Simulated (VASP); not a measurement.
# C₂H₂F₄: training a force field on the fly

C₂H₂F₄, molecule in box, 8 atoms in the cell. PBE, machine-learned force field trained on the fly; PAW potentials F, C, H (PBE set).

## Input

INCAR.step1:
```
SYSTEM = HCF2
PREC     = Normal         ! precision mode
ENCUT    = 400            ! plane-wave cutoff, eV
EDIFF    = 1E-5           ! SCF threshold, eV
LREAL    = .False.        ! projectors in reciprocal space
ALGO     = Fast           ! electronic algorithm
NELMIN   = 4            
NELM     = 100            ! most SCF steps
ISYM     = 0            
ISMEAR   = 0              ! smearing method
SIGMA    = 0.05           ! smearing width, eV
LWAVE    = .False.        ! write WAVECAR
LCHARG   = .False.        ! write CHGCAR
IBRION   = 0              ! ionic algorithm
ISIF     = 2              ! what is computed and relaxed
TEBEG    = 300          
POTIM    = 0.7            ! step
RANDOM_SEED= 547420 0 0   
MDALGO   = 1            
ANDERSEN_PROB= 0.1          
NSW      = 160            ! ionic steps
ML_LMLFF = .True.       
ML_MODE  = train        
ML_CTIFOR= 1E-6         
ML_WTSIF = 1E-10        
ML_NMDINT= 1            
ML_ICRITERIA= 0             
```

INCAR.step2, as INCAR.step1 but for:
```
- TEBEG = 300
- RANDOM_SEED = 547420 0 0
- MDALGO = 1
- ANDERSEN_PROB = 0.1
- NSW = 160
- ML_CTIFOR = 1E-6
- ML_NMDINT = 1
- ML_ICRITERIA = 0
+ TEBEG = 180
+ RANDOM_SEED = 735392 0 0
+ MDALGO = 3
+ LANGEVIN_GAMMA = 10 10 10
+ NSW = 2000
+ TEEND = 375
+ ML_CTIFOR = 0.02
+ ML_NMDINT = 2
```

INCAR.step3:
```
SYSTEM = HCF2
PREC     = Normal         ! precision mode
ENCUT    = 400            ! plane-wave cutoff, eV
EDIFF    = 1E-5           ! SCF threshold, eV
LREAL    = .False.        ! projectors in reciprocal space
ALGO     = Fast           ! electronic algorithm
NELMIN   = 4            
NELM     = 100            ! most SCF steps
ISYM     = 0            
ISMEAR   = 0              ! smearing method
SIGMA    = 0.05           ! smearing width, eV
LWAVE    = .False.        ! write WAVECAR
LCHARG   = .False.        ! write CHGCAR
ML_LMLFF = .True.       
ML_MODE  = refit        
ML_WTSIF = 1E-10         
```

INCAR.step4:
```
SYSTEM = HCF2
PREC     = Normal         ! precision mode
ENCUT    = 400            ! plane-wave cutoff, eV
ISYM     = 0            
ISMEAR   = 0              ! smearing method
SIGMA    = 0.05           ! smearing width, eV
LWAVE    = .False.        ! write WAVECAR
LCHARG   = .False.        ! write CHGCAR
ML_LMLFF = .True.       
ML_MODE  = run          
NWRITE   = 2            
IBRION   = -1             ! ionic algorithm
NSW      = 0              ! ionic steps
```

INCAR.step5:
```
SYSTEM = HCF2
PREC     = Normal         ! precision mode
ENCUT    = 400            ! plane-wave cutoff, eV
EDIFF    = 1E-5           ! SCF threshold, eV
LREAL    = .False.        ! projectors in reciprocal space
ALGO     = Fast           ! electronic algorithm
NELMIN   = 4            
NELM     = 100            ! most SCF steps
ISYM     = 0            
ISMEAR   = 0              ! smearing method
SIGMA    = 0.05           ! smearing width, eV
LWAVE    = .False.        ! write WAVECAR
LCHARG   = .False.        ! write CHGCAR
```

INCAR.step6:
```
SYSTEM = HCF2
PREC     = Normal         ! precision mode
ENCUT    = 400            ! plane-wave cutoff, eV
ISYM     = 0            
ISMEAR   = 0              ! smearing method
SIGMA    = 0.05           ! smearing width, eV
LWAVE    = .False.        ! write WAVECAR
LCHARG   = .False.        ! write CHGCAR
ML_LMLFF = .True.       
ML_MODE  = run          
NWRITE   = 0            
IBRION   = 2              ! ionic algorithm
NSW      = 300            ! ionic steps
EDIFFG   = -2E-4          ! ionic threshold
ISIF     = 2              ! what is computed and relaxed
```

KPOINTS:
```
k-points
0
Gamma
  1 1 1
```

POSCAR.step1:
```
HCF2
1.0
    9.0000000000      0.0000000000      0.0000000000
    0.0000000000      9.0000000000      0.0000000000
    0.0000000000      0.0000000000      8.5000000000
F C H
4 2 2
Direct
    0.4627055500      0.3378722300      0.6064470500
    0.6470388900      0.5842944400      0.5767058900
    0.5117833300      0.6621277700      0.3832353000
    0.4182611100      0.6434388900      0.6167647000
    0.4641944500      0.4232833300      0.4738705900
    0.5111277800      0.5801833300      0.5147176500
    0.5434388900      0.3776388900      0.3893529400
    0.3529611100      0.4269166700      0.4225529300
```

Commands (each step's output is kept before the next begins):
```
cat potpaw_PBE.64/F/POTCAR potpaw_PBE.64/C/POTCAR potpaw_PBE.64/H/POTCAR > POTCAR
cp INCAR.step1 INCAR
cp POSCAR.step1 POSCAR
mpirun -np 4 vasp_gam > vasp.out
cp ML_ABN ../ML_AB
cp CONTCAR POSCAR
cp ../ML_AB ML_AB
cp INCAR.step2 INCAR
mpirun -np 4 vasp_gam > vasp.out
cp ML_ABN ../ML_AB
cp CONTCAR POSCAR
cp ../ML_AB ML_AB
cp INCAR.step3 INCAR
mpirun -np 4 vasp_gam > vasp.out
cp ML_FFN ../ML_FF
cp ../ML_FF ML_FF
rm ML_AB
cp INCAR.step4 INCAR
mpirun -np 4 vasp_gam > vasp.out
cp INCAR.step5 INCAR
mpirun -np 4 vasp_gam > vasp.out
cp INCAR.step6 INCAR
cp POSCAR.step1 POSCAR
mpirun -np 4 vasp_gam > vasp.out
cp CONTCAR ../POSCAR.min
cp CONTCAR POSCAR
cp INCAR.step5 INCAR
mpirun -np 4 vasp_gam > vasp.out
cp INCAR.step4 INCAR
mpirun -np 4 vasp_gam > vasp.out
```

## Result

- Force error of the fit (eV/Å): 0.008
- Energy error of the fit (eV/atom): 0.0001
- DFT steps: 286

The training runs are MD at 180 to 375 K, 1.5 ps in all.

Between the last frame of the training run and the structure relaxed on the force field, the force field gives 0.228 eV and DFT 0.226 eV.

ML_LOGFILE.step1:
```
# STATUS This line describes the overall status of each step.
# STATUS
# STATUS nstep ..... MD time step or input structure counter
# STATUS state ..... One-word description of step action
# STATUS             - "accurate"  (1) : Errors are low, force field is used
# STATUS             - "threshold" (2) : Errors exceeded threshold, structure is sampled from ab initio
# STATUS             - "learning"  (3) : Stored configurations are used for training force field
# STATUS             - "critical"  (4) : Errors are high, ab initio sampling and learning is enforced
# STATUS             - "predict"   (5) : Force field is used in prediction mode only, no error checking
# STATUS             - "predfast"  (6) : Prediction mode only, no error checking, no error estimates
# STATUS             - "interval"  (7) : Errors exceeded threshold, but too close to last sampling (ML_NMDINT)
# STATUS is ........ Integer representation of above one-word description (integer in parenthesis)
# STATUS doabin .... Perform ab initio calculation (T/F)
# STATUS iff ....... Force field available (T/F, False after startup hints to possible convergence problems)
[... 34 lines left out ...]
BEEF                  157   5.95301976E-06   8.43010769E-03   4.09194142E-03   1.00000000E-06   1.46967427E-01   7.79166223E-02
BEEF                  158   6.08490027E-06   8.49395979E-03   4.15486551E-03   1.00000000E-06   1.45619555E-01   7.74159571E-02
BEEF                  159   6.30238387E-06   9.02929572E-03   4.48130385E-03   1.00000000E-06   1.44627397E-01   7.73131861E-02
BEEF                  160   6.52910518E-06   9.41356706E-03   4.72685096E-03   1.00000000E-06   1.44537264E-01   7.74230822E-02
ERR                   157   1.13302904E-04   1.40677694E-02   8.35716412E+00
ERR                   158   1.14118816E-04   1.41551914E-02   8.36319253E+00
ERR                   159   1.11713126E-04   1.41772548E-02   8.40849614E+00
ERR                   160   1.12109924E-04   1.42845182E-02   8.36494358E+00
```

ML_LOGFILE.step2:
```
# STATUS This line describes the overall status of each step.
# STATUS
# STATUS nstep ..... MD time step or input structure counter
# STATUS state ..... One-word description of step action
# STATUS             - "accurate"  (1) : Errors are low, force field is used
# STATUS             - "threshold" (2) : Errors exceeded threshold, structure is sampled from ab initio
# STATUS             - "learning"  (3) : Stored configurations are used for training force field
# STATUS             - "critical"  (4) : Errors are high, ab initio sampling and learning is enforced
# STATUS             - "predict"   (5) : Force field is used in prediction mode only, no error checking
# STATUS             - "predfast"  (6) : Prediction mode only, no error checking, no error estimates
# STATUS             - "interval"  (7) : Errors exceeded threshold, but too close to last sampling (ML_NMDINT)
# STATUS is ........ Integer representation of above one-word description (integer in parenthesis)
# STATUS doabin .... Perform ab initio calculation (T/F)
# STATUS iff ....... Force field available (T/F, False after startup hints to possible convergence problems)
[... 34 lines left out ...]
BEEF                 1997   9.65431016E-06   8.07268268E-03   3.69035614E-03   1.00735611E-02   7.33575949E-02   4.74954139E-02
BEEF                 1998   9.70166731E-06   7.86487126E-03   3.68068271E-03   1.00735611E-02   7.27264203E-02   4.72073315E-02
BEEF                 1999   1.00061946E-05   7.87323876E-03   3.80673655E-03   1.00735611E-02   7.24486052E-02   4.72904509E-02
BEEF                 2000   9.71477844E-06   7.67445609E-03   3.80035559E-03   9.80676394E-03   7.14514959E-02   4.68809135E-02
ERR                  1837   1.39028733E-04   1.43898223E-02   8.22775583E+00
ERR                  1851   1.45403142E-04   1.44953623E-02   8.15631337E+00
ERR                  1983   1.44208591E-04   1.45968872E-02   8.08241058E+00
ERR                  2000   1.40341867E-04   1.43620712E-02   8.11666346E+00
```

ML_LOGFILE.step3:
```
# STATUS This line describes the overall status of each step.
# STATUS
# STATUS nstep ..... MD time step or input structure counter
# STATUS state ..... One-word description of step action
# STATUS             - "accurate"  (1) : Errors are low, force field is used
# STATUS             - "threshold" (2) : Errors exceeded threshold, structure is sampled from ab initio
# STATUS             - "learning"  (3) : Stored configurations are used for training force field
# STATUS             - "critical"  (4) : Errors are high, ab initio sampling and learning is enforced
# STATUS             - "predict"   (5) : Force field is used in prediction mode only, no error checking
# STATUS             - "predfast"  (6) : Prediction mode only, no error checking, no error estimates
# STATUS             - "interval"  (7) : Errors exceeded threshold, but too close to last sampling (ML_NMDINT)
# STATUS is ........ Integer representation of above one-word description (integer in parenthesis)
# STATUS doabin .... Perform ab initio calculation (T/F)
# STATUS iff ....... Force field available (T/F, False after startup hints to possible convergence problems)
[... 20 lines left out ...]
# BEEF bee_ave_stress ... Bayesian error estimate of stresses (average) (kB)
# BEEF              nstep       bee_energy    bee_max_force    bee_ave_force        threshold   bee_max_stress   bee_ave_stress
# BEEF                  2                3                4                5                6                7                8
# SPRSC This line shows the results of sparsification regarding the number
# SPRSC of reference structures and local reference configurations.
# SPRSC
STATUS                  0  learning  3      T      F         0         0
STATUS                  1  accurate  1      F      T         1         1
SPRSC                   0       285       285 F        305       305 C        187       187 H        199       199
ERR                     0   8.22905457E-05   7.52232004E-03   8.18491673E+00
```

Limits: the nuclei move classically.

VASP 6.6.1 took 807 s on 4 cores (Intel Xeon Platinum 8259CL @ 2.50GHz (Skylake/Cascade Lake)), a shared host.
